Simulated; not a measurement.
A plane-wave run on Ta$_{2}$Ag$_{2}$SeS$_{6}$

Input file of the program:

```yaml
crystal:
  lattice:
    - [3.514868, -0.001681, 0.055236]
    - [1.760934, -7.183946, -0.055157]
    - [-0.126796, -0.091231, -8.149303]
  atoms:
    - { symbol: Ta, position: [0.294537, 0.479174, 0.728478] }
    - { symbol: Ta, position: [0.742253, 0.55765, 0.248166] }
    - { symbol: S, position: [0.878163, 0.217257, 0.78185] }
    - { symbol: S, position: [0.035962, 0.790445, 0.225515] }
    - { symbol: Ag, position: [0.990853, 0.988123, 0.517043] }
    - { symbol: Ag, position: [0.96931, 0.987254, 0.992781] }
    - { symbol: S, position: [0.64342, 0.650302, 0.56866] }
    - { symbol: S, position: [0.341833, 0.326422, 0.069736] }
    - { symbol: S, position: [0.322654, 0.370337, 0.419341] }
    - { symbol: S, position: [0.65957, 0.674279, 0.936953] }
    - { symbol: Se, position: [0.649342, 0.906573, 0.775165] }
kpoints:
  mp_grid: { grid: [5, 3, 3], shift: [0.5, 0.5, 0.5] }
magnetization:
  spin_polarized: true
scf:
  occupations: { method: fermi_dirac }
  lower_state_search: "off"
  max_iter: 200
hamiltonian:
  pseudopotentials: { kind: paw }
  xc: pbe
total_charge: -1
basis:
  ecutwfc: 420
  fft_grid_basis: typed
output:
  forces: true
  stress: true
  eigenvalues: true
  bader: true
  populations: true
  elf: true
  write_potential: true
  volumetric_format: npy
  dos:
    e_range: [-12, 8]
    de: 0.05
    projected: { site_lists: { Ag: [Ag], S: [S], Se: [Se], Ta: [Ta] } }
checkpoint:
  read: saved_state
```

Launched with:

```sh
dft run input.yaml --threads 2 --pin off --max-ram 5120MiB --backend cpu --events-out ev --progress --plain --runs-dir out
```

The saved state is an earlier solution for the same cell, perhaps on another mesh. The state carries no moments; the state need not be the lowest.

Excerpt of what it printed:

```
Magnetization: 0.0000 μB (58.5000 up, 58.5000 down)
Absolute magnetization: 0.0000 μB (∫|ρ↑−ρ↓|)
Spin contamination: 0.0000 ħ² per cell (⟨S²⟩ above its minimum at these occupations)
Per-site moments (μB) at R_I (Å): [(0.0, 0.9757), (0.0, 0.9145), (0.0, 0.9738), (0.0, 0.9145), (0.0, 1.0675), (0.0, 0.9218), (0.0, 0.9757), (0.0, 1.1688), (0.0, 1.0474), (0.0, 0.8841), (0.0, 0.8841)]
Free energy (F): -45915.7821 eV
Harris-Foulkes:  -45915.7821 eV  (|F-HF|=1.25e-8)
Internal energy: -45915.6306 eV  (E = F + TS)
E sigma→0 (E₀):  -45915.7064 eV
Entropy (-TS):   -0.1515 eV (-13.776 meV/atom)
Fermi energy:    11.8636 eV
--- Per-component energies (eV) ---
  E_band       = -1309.2054
  E_kinetic    = 2573.9413
  E_local      = -12404.0867  (includes V_loc(G=0)·N_el)
  E_nonlocal   = -229.5655
  E_hartree    = 5566.6643
  E_xc         = -1506.6975
  E_vxc        = -1518.1622  (∫ρ·V_xc dr)
  E_paw        = -30113.7904  (= ΣΔE_a)
  E_vpaw       = -864.6604  (= ΣTr[D̂ρ^β])
  E_aug_tail   = 0.0003  (compensation charges beyond the density's cutoff)
  E_ewald      = -9802.0964
  E_smearing   = -0.1515  (= −TS)
  E_deformation_potential = -16.8940  (in the stress; not in F)
--- Forces (eV/Å), atoms counted from 1 ---
  atom   1  Ta    -0.8625     1.3246    -1.8845
  atom   2  Ta    -2.1778     4.2040     0.1333
  atom   3  S      0.5973    -3.3564     2.4535
  atom   4  S      2.7446    -2.1918    -1.7529
  atom   5  Ag     0.3707    -0.5207     1.0370
  atom   6  Ag     2.1660    -1.9582    -3.9282
  atom   7  S      0.4069     0.4915     1.7345
  atom   8  S      0.0864    -1.9575    -0.6548
  atom   9  S     -0.2762     0.4886    -0.3372
  atom  10  S     -1.5674     4.2046     0.3692
  atom  11  Se    -1.4880    -0.7287     2.8300
--- Stress (GPa, compression-positive) ---
        1.9349      -8.3932      -2.7049
       -8.3932      13.7166      -0.4368
       -2.7049      -0.4368       6.7745
  P = ⅓ Tr σ = 7.4753 GPa (74.753 kbar)
--- Löwdin populations: 11 sites ---
  site symbol       q [e]    m [muB]
     0     Ta     12.4188     0.0000
     1     Ta     12.4209     0.0000
     2      S      6.3684     0.0000
     3      S      6.3809     0.0000
     4     Ag     18.5879     0.0000
     5     Ag     18.3961     0.0000
     6      S      6.2871     0.0000
     7      S      6.4956     0.0000
     8      S      6.3655     0.0000
     9      S      6.2176     0.0000
    10     Se     16.1852     0.0000
  spilling = 0.0075 (of n_electrons = 117.0000)
--- Bader charges: 11 sites ---
  site symbol  charge [e]  shift [e]    m [muB]
     0     Ta      1.7355     0.0037     0.0000
     1     Ta      1.7754     0.0028     0.0000
     2      S     -0.7982     0.0027     0.0000
     3      S     -0.8950     0.0021     0.0000
     4     Ag      0.2863     0.0007     0.0000
     5     Ag      0.3191     0.0047     0.0000
     6      S     -0.9048     0.0018     0.0000
     7      S     -0.8354     0.0001     0.0000
     8      S     -0.9192     0.0020     0.0000
     9      S     -0.7600     0.0007     0.0000
    10     Se     -0.0036     0.0023     0.0000
```

Absolute energies hang on the potentials; compare differences alone.

Origin: a cell with a point defect, so it need not be a known compound. Caveats: the input typed no starting moments; the k mesh is coarse if the cell is a metal; atoms or cell far from equilibrium; charged cell with a uniform background.

Cost: 87 s on 2 threads of Arm Neoverse V1, with other jobs on the host, peak memory 0.75 GiB (start from a saved density).
